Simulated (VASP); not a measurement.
VASP 6.6.1 run: GaP

INCAR

```
PREC = Accurate
NBANDS = 16
LREAL = .FALSE.
EDIFF = 1E-7
LWAVE = .FALSE.
ISIF = 2
SIGMA = 0.02
LCHARG = .FALSE.
ENCUT = 80
NSW = 0
LASPH = .TRUE.
ISMEAR = -1
IBRION = -1
NELM = 70
GGA = PE
```

KPOINTS

```
KPOINTS created by Atomic Simulation Environment
0
Gamma
8 8 8
0 0 0
```

POSCAR

```
Ga P
 1.0000000000000000
     0.0363386573000000    2.7617379518999998    2.7617379518999998
     2.7617379518999998    0.0363386573000000    2.7617379518999998
     2.7617379518999998    2.7617379518999998    0.0363386573000000
 Ga  P
   1   1
Cartesian
  0.0043580639329676  0.0043580639329676  0.0043580639329676
  1.3855955763420322  1.3855955763420322  1.3855955763420322
```

The recommended PBE PAW datasets give the neutral cell 18 valence electrons.

Command

```
mpirun -np 1 vasp_std
```

How does this run end, and what does it give?

It converged. Results: gap between bands v and c on the k mesh -3.50 eV (bands overlap: a metal); least direct gap on the k mesh 0.16 eV; pressure -4516.2 GPa; largest force 0.16 eV/Å. Band v is the last that the valence electrons fill when counted band by band, and c is the next.

OSZICAR

```
N       E                     dE             d eps       ncg     rms          rms(c)
DAV:   1     0.161577390841E+03    0.16158E+03   -0.23460E+03  2504   0.261E+02
DAV:   2     0.145161510723E+03   -0.16416E+02   -0.15575E+02  2840   0.608E+01
DAV:   3     0.144953807800E+03   -0.20770E+00   -0.20755E+00  2248   0.646E+00
DAV:   4     0.144952625949E+03   -0.11819E-02   -0.11817E-02  2856   0.468E-01
DAV:   5     0.144952608773E+03   -0.17176E-04   -0.17176E-04  2216   0.419E-02    0.801E+01
DAV:   6     0.386436564513E+03    0.24148E+03   -0.66455E+02  2424   0.141E+02    0.420E+01
DAV:   7     0.394658466807E+03    0.82219E+01   -0.22443E+01  2312   0.248E+01    0.289E+01
DAV:   8     0.399079395879E+03    0.44209E+01   -0.64985E+00  2200   0.177E+01    0.641E+00
DAV:   9     0.399082806602E+03    0.34107E-02   -0.19701E-01  2304   0.283E+00    0.201E+00
DAV:  10     0.399081011732E+03   -0.17949E-02   -0.80234E-03  2480   0.558E-01    0.245E-01
DAV:  11     0.399083813873E+03    0.28021E-02   -0.42116E-03  2120   0.450E-01    0.743E-02
DAV:  12     0.399083813971E+03    0.98285E-07   -0.11588E-04  2416   0.709E-02    0.161E-02
DAV:  13     0.399083819700E+03    0.57287E-05   -0.15290E-05  2272   0.272E-02    0.869E-03
DAV:  14     0.399083820162E+03    0.46218E-06   -0.25660E-07  2464   0.288E-03    0.171E-03
DAV:  15     0.399083820012E+03   -0.14977E-06   -0.42199E-08  1056   0.140E-03    0.441E-04
DAV:  16     0.399083820001E+03   -0.11407E-07   -0.30978E-09  1064   0.340E-04
   1 F= 0.39908382E+03 E0= 0.39908418E+03  d E =-.722546E-03
```

Standard output (part)

```
POSCAR found type information on POSCAR GaP
 POSCAR found :  2 types and       2 ions
 LDA part: xc-table for (Slater+PW92), standard interpolation
 POSCAR, INCAR and KPOINTS ok, starting setup
 WAVECAR not read
 entering main loop
```

These settings aren't sound, so the numbers aren't properties of the crystal.

The fault: cutoff far too low.

On sound settings PBE gives a gap of 1.50 eV on its mesh and a pressure of 0.8 GPa for the intended cell. This run's energy (σ→0) differs from it by 204102 meV an atom.

Timing: the VASP run behind this (2 atoms in its input) took 5.6 s of wall time on one MPI rank of Intel Xeon Platinum 8488C. The host was shared with other jobs, which can slow a run.
